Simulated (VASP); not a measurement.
CF4, 5 atoms in the cell. The cell holds a molecule in a box, 5 atoms: a = 12.543 Å, b = 13.043 Å, c = 13.543 Å, α = 90.00°, β = 90.00°, γ = 90.00°. 

* Program: VASP 6.6.1
* Task: single point
* Functional: r2SCAN
* Dispersion: rVV10
* Potentials or basis: VASP PAW PBE potentials, release 64 (C, F)
* Cutoff: 400 eV
* k mesh: 1 × 1 × 1
* Occupations: gaussian, width 0.01 eV
* Spin: no spin polarisation
* Further INCAR settings: ALGO = Normal; EDIFF = 1e-06; ISYM = 0

Potentials or basis: VASP PAW PBE potentials, release 64 (C, F).

Command:

```console
$ cat potpaw_PBE.64/C/POTCAR potpaw_PBE.64/F/POTCAR > POTCAR
$ mpirun -np 4 vasp_gam > vasp.out
```

Hardware: 4 MPI ranks on Intel(R) Xeon(R) 6975P-C (Granite Rapids), with other jobs on the host.

Question: How long does it take, and how much memory?

Answer: Wall time 8.6 min on 4 MPI ranks on Intel(R) Xeon(R) 6975P-C (Granite Rapids) (shared host), peak memory 1.1 GiB a rank. Counts: scf iterations 42, k points 1.
